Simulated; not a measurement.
The cell is Ti3SiO8 on the sites of monoclinic HfO2 (relaxed group P1); cell and atoms were relaxed with r2SCAN. Space group P1 (No. 1), triclinic; a = 4.670 Å, b = 4.741 Å, c = 5.067 Å, α = 82.9°, β = 89.3°, γ = 86.7° in the conventional setting, 9.26 Å³ an atom. Ti is surrounded by 6 O at 1.85–2.36 Å and 1 Ti at 3.03 Å; Ti is surrounded by 7 O at 1.85–2.22 Å and 1 Ti at 3.03 Å; Ti is surrounded by 7 O at 1.89–2.23 Å; Si is surrounded by 6 O at 1.74–1.94 Å; O is surrounded by 1 Si at 1.94 Å and 3 Ti at 1.97–2.23 Å; O is surrounded by 3 Ti at 1.85–2.12 Å; O is surrounded by 1 Si at 1.81 Å and 3 Ti at 1.96–2.36 Å; O is surrounded by 1 Si at 1.75 Å and 2 Ti at 1.99–2.22 Å (further sites aren't listed).

```yaml
crystal:
  lattice:
    - [4.73867, 0.13582, 0.08990]
    - [0.13759, 4.66783, -0.01029]
    - [-0.72276, -0.03386, 5.01519]
  atoms:
    - { symbol: Ti, position: [0.25734, 0.44430, 0.71259] }
    - { symbol: Ti, position: [0.71583, 0.96346, 0.78407] }
    - { symbol: Ti, position: [0.72667, 0.53933, 0.28286] }
    - { symbol: Si, position: [0.24641, 0.01487, 0.17172] }
    - { symbol: O, position: [0.44056, 0.74658, 0.94948] }
    - { symbol: O, position: [0.59513, 0.30528, 0.59838] }
    - { symbol: O, position: [0.52806, 0.22973, 0.08776] }
    - { symbol: O, position: [0.44489, 0.81243, 0.42622] }
    - { symbol: O, position: [0.08802, 0.27117, 0.36849] }
    - { symbol: O, position: [0.95405, 0.78980, 0.12184] }
    - { symbol: O, position: [0.94177, 0.70294, 0.61380] }
    - { symbol: O, position: [0.06125, 0.18010, 0.88279] }
```

3 runs of the program on this cell differ in the functional (and in the settings that go with it). Levels are in eV from each run's valence top; v1 is the last filled band, c1 the first empty one.

Run A, mean stress -3.1 GPa (compression positive):
```
point     v2     v1    c1    c2
    Γ  -0.13   0.00  5.12  5.34
    X  -0.46  -0.21  4.87  5.51
    Y  -0.44  -0.16  5.23  5.31
    Z  -0.36  -0.07  4.72  5.46
```

Run B, mean stress -3.0 GPa (compression positive):
```
point     v2     v1    c1    c2
    Γ  -0.13   0.00  4.37  4.58
    X  -0.45  -0.20  4.11  4.74
    Y  -0.44  -0.16  4.46  4.55
    Z  -0.36  -0.06  3.96  4.70
```

Run C, mean stress 0.0 GPa (compression positive):
```
point     v2     v1    c1    c2
    Γ  -0.09   0.00  3.15  3.38
    X  -0.41  -0.18  2.91  3.49
    Y  -0.41  -0.14  3.23  3.35
    Z  -0.34  -0.03  2.79  3.42
```

Task: Match the runs to r2SCAN, HSE06, PBE0.

Result: A is PBE0, B is HSE06, C is r2SCAN. In order of the gap: r2SCAN 2.79, HSE06 3.96, PBE0 4.72 eV. The stress vanishes for r2SCAN, which relaxed the cell.

Simulation only: spin-unpolarised, and no claim that this is the phase found in nature.

The program warns that its thresholds are loose for a hybrid's stress.

The meshes of the hybrids are coarse, so their gaps aren't converged to the digits shown.

Wall-clock times with 12 atoms in the input: r2SCAN single point, 12 s; PBE band structure, 16 s; r2SCAN relaxation, 45 s; PBE relaxation, 67 s; PBE0 single point, 86 s; HSE06 single point, 96 s. They ran on one NVIDIA H100 GPU, with 2 threads of AMD EPYC 7R13 (Zen 3). This isn't a like-for-like benchmark. The hosts were shared, and the program was a development build.
